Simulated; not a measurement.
**Relaxing an invented CuSnO structure**

Computed with DFT PBE, scalar-relativistic, plane waves, PAW. Cutoff 420 eV, Gaussian smearing, Γ-centred meshes. Cell and atoms relax first on a coarse mesh and then on a finer one. In between, the cell is made exact in the group found at 0.06 Å. In metals the finer mesh still leaves noise of several meV/atom or more. The steps can't lower the symmetry of their start. Collinear spin, starting moments Cu 1.0 μB; they died out on the coarse mesh, so the last step has no spin.

A trial structure of CuSnO was built thus: random cell by space group and Wyckoff sites (Pmmm, No. 47). Lengths were set from tabulated atomic sizes, so they are only a guess.

```
Cu Sn O
1.0
     3.16545    0.00000    0.00000
     0.00000    3.25483    0.00000
     0.00000    0.00000    5.66186
Cu Sn O
1 1 1
Direct
  0.00000 0.50000 0.50000
  0.00000 0.50000 0.00000
  0.50000 0.50000 0.50000
```

The zero of energy is the elements' standard structures at the same level (O₂ as a molecule); no fitted shifts are applied. The references include grey tin.

**Question.** Where does the relaxation end?

**Answer.** The symmetry stays Pmmm (No. 47). The volume per atom grows by 2.1 %, from 19.4 to 19.8 Å³. The shortest distance goes from 1.58 Å (Cu–O) to 1.73 Å (Cu–O). The energy falls by about 0.26 eV/atom (the start's value is from the coarse mesh). The end is written in a standard setting, so origin, axes and order of atoms can differ from the start's. Conventional cell: a = 3.130 Å, b = 3.469 Å, c = 5.483 Å. Cu has 2 O at 1.73 Å, 2 Sn at 2.74 Å and 2 Cu at 3.13 Å; Sn is surrounded by 2 Cu at 2.74 Å, 2 Sn at 3.13 Å, 4 O at 3.24 Å and 2 Sn at 3.47 Å; around O lie 2 Cu at 1.73 Å, 2 O at 3.13 Å and 4 Sn at 3.24 Å.

```
Cu Sn O
1.0
     3.12960    0.00000    0.00000
     0.00000    3.46939    0.00000
     0.00000    0.00000    5.48274
Cu Sn O
1 1 1
Direct
  0.50000 0.00000 0.50000
  0.50000 0.00000 0.00000
  0.50000 0.50000 0.50000
```

**Question.** How does it come out in energy, and is it a metal?

**Answer.** The energy over the elements is −0.10 eV/atom and the gap on the 14×14×8 mesh of the 3-atom cell is 0 eV (a metal).

The last run used Gaussian smearing of 0.10 eV. An odd number of electrons in the primitive cell allows no gap without spin; a larger cell or a magnetic state could open one. No Hubbard U is applied to the 3d shell of Cu. Symmetry constrained the relaxation, so the result can be a saddle point. Another cell of CuSnO relaxed alike, in Pmma, lies 0.39 eV/atom lower, so this cell isn't the stable form at this level.

Wall-clock times, where recorded: PBE single point (3 atoms), 17 s; PBE cell relaxation (3 runs, 3 to 6 atoms), 83 s to 6.2 min each. They ran on one thread of Arm Neoverse V1. Launch command: `dft run input.yaml --threads 1 --pin off --max-ram 2560MiB --backend cpu --events-out ev --progress --plain --runs-dir out`. The times give a sense of scale, and aren't a controlled comparison. The hosts were shared, so the times are rough. The program was a development build.
